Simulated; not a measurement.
The calculation used an electronic-structure code, DFT PBE, scalar-relativistic, plane waves, PAW. Settings: cutoff 420 eV, Γ-centred meshes spaced at most about 0.3 Å⁻¹, and about 0.25 Å⁻¹ or finer for metals (2π included), Gaussian smearing. No spin polarisation.

All energies are static (0 K, no zero-point motion).

Two relaxed structures of SiGe4Pt:

A.

```cif
data_structure
_symmetry_space_group_name_H-M 'I422'
_symmetry_Int_Tables_number 97
_cell_length_a 6.1978
_cell_length_b 6.1978
_cell_length_c 5.6463
_cell_angle_alpha 90.000
_cell_angle_beta 90.000
_cell_angle_gamma 90.000
_cell_volume 216.89
loop_
_atom_site_label
_atom_site_type_symbol
_atom_site_symmetry_multiplicity
_atom_site_Wyckoff_symbol
_atom_site_fract_x
_atom_site_fract_y
_atom_site_fract_z
_atom_site_occupancy
Si1 Si 2 b 0.00000 0.00000 0.50000 1
Ge1 Ge 8 j 0.15301 0.65301 0.25000 1
Pt1 Pt 2 a 0.00000 0.00000 0.00000 1
```

B.

```cif
data_structure
_symmetry_space_group_name_H-M 'I4/mmm'
_symmetry_Int_Tables_number 139
_cell_length_a 7.8555
_cell_length_b 7.8555
_cell_length_c 4.4972
_cell_angle_alpha 90.000
_cell_angle_beta 90.000
_cell_angle_gamma 90.000
_cell_volume 277.52
loop_
_atom_site_label
_atom_site_type_symbol
_atom_site_symmetry_multiplicity
_atom_site_Wyckoff_symbol
_atom_site_fract_x
_atom_site_fract_y
_atom_site_fract_z
_atom_site_occupancy
Si1 Si 2 a 0.00000 0.00000 0.00000 1
Ge1 Ge 8 j 0.83079 0.50000 0.00000 1
Pt1 Pt 2 b 0.00000 0.00000 0.50000 1
```

Task: Which is lower in energy, and by how much?

Result: A is lower, by 187 meV/atom. A has space group I422 (No. 97), 18.1 Å³/atom and no gap on its mesh; B has space group I4/mmm (No. 139), 23.1 Å³/atom and no gap. Counting Ge or Si atoms around Pt (for each partner element, those within 1.25 times its shortest distance or 1.15 times the sum of covalent radii, where it is the nearest in units of that sum or under 1.3), A has Pt 10 and B has Pt 6. The denser one is the lower, and pressure would at first widen the difference. Even the lower one lies +0.13 eV/atom against the reference forms of the elements (uncorrected), so neither is stable at this level. In A, Si is surrounded by 8 Ge at 2.74 Å and 2 Pt at 2.82 Å; Ge has 1 Ge at 2.68 Å, 2 Pt at 2.74 Å, 2 Si at 2.74 Å and 10 Ge at 3.30–3.40 Å; Pt has 8 Ge at 2.74 Å and 2 Si at 2.82 Å. In B, Si has 2 Pt at 2.25 Å; around Ge lie 1 Pt at 2.60 Å, 1 Ge at 2.66 Å and 4 Ge at 2.93 Å; Pt has 2 Si at 2.25 Å and 4 Ge at 2.60 Å. Both come from invented guesses.

Spin–orbit coupling, which can matter for Pt, is left out. Cells relaxed within their symmetry can be saddle points.
